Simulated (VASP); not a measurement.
Write the native input for VASP 6.6.1 that does the following.

| Quantity | Value |
| --- | --- |
| Task | single point |
| Functional | r2SCAN |
| Potentials or basis | VASP PAW PBE potentials, release 64 (C, Si, H) |
| Cutoff | 450 eV |
| k mesh | 8 × 8 × 1 |
| Occupations | gaussian, width 0.05 eV |
| Spin | no spin polarisation |
| Further INCAR settings | ALGO = Normal; EDIFF = 1e-07 |

The structure of Si2HC2 lies in POSCAR:

```
Si2HC2
1.0
    3.0800000000      0.0000000000      0.0000000000
   -1.5400000000      2.6673580000      0.0000000000
    0.0000000000      0.0000000000     23.7900000000
C Si H
4 4 2
Direct
    0.0000000000      0.0000000000      0.3211910000
    0.3333330000      0.6666670000      0.4251480000
    0.6666670000      0.3333330000      0.5313090000
    0.3333330000      0.6666670000      0.6369440000
    0.3333330000      0.6666670000      0.3458510000
    0.6666670000      0.3333330000      0.4517340000
    0.3333330000      0.6666670000      0.5575760000
    1.0000000000      0.0000000000      0.6627630000
    0.0000000000      0.0000000000      0.7253670000
    0.0000000000      0.0000000000      0.2748610000
```

One way to write it, as run:

INCAR

```
SYSTEM = Si2HC2
ALGO     = Normal         ! electronic algorithm
EDIFF    = 1E-7           ! SCF threshold, eV
ENCUT    = 450            ! plane-wave cutoff, eV
ISIF     = 2              ! what is computed and relaxed
ISMEAR   = 0              ! smearing method
LASPH    = .True.         ! aspherical terms in the spheres
LCHARG   = .False.        ! write CHGCAR
LMIXTAU  = .True.       
LREAL    = .False.        ! projectors in reciprocal space
LWAVE    = .False.        ! write WAVECAR
METAGGA  = R2SCAN         ! meta-GGA
NELM     = 60             ! most SCF steps
PREC     = Accurate       ! precision mode
SIGMA    = 0.05           ! smearing width, eV
```

KPOINTS

```
k-points
0
Gamma
  8 8 1
  0 0 0
```

Potentials or basis: VASP PAW PBE potentials, release 64 (C, Si, H).

Launch:

```console
$ cat potpaw_PBE.64/C/POTCAR potpaw_PBE.64/Si/POTCAR potpaw_PBE.64/H/POTCAR > POTCAR
$ mpirun -np 1 vasp_std > vasp.out
```

It gave:

| Property | Result |
| --- | --- |
| Largest force | 0.004 eV/Å |
| Band gap on the k mesh | 2.94 eV, indirect (least direct gap 4.23 eV) |

Caveat: the PAW data sets were made with another functional, which shifts forces and pressure a little.

Wall time 5.1 min on 1 thread of Intel(R) Xeon(R) 6975P-C (Granite Rapids), with other jobs on the host, peak memory 0.35 GiB.
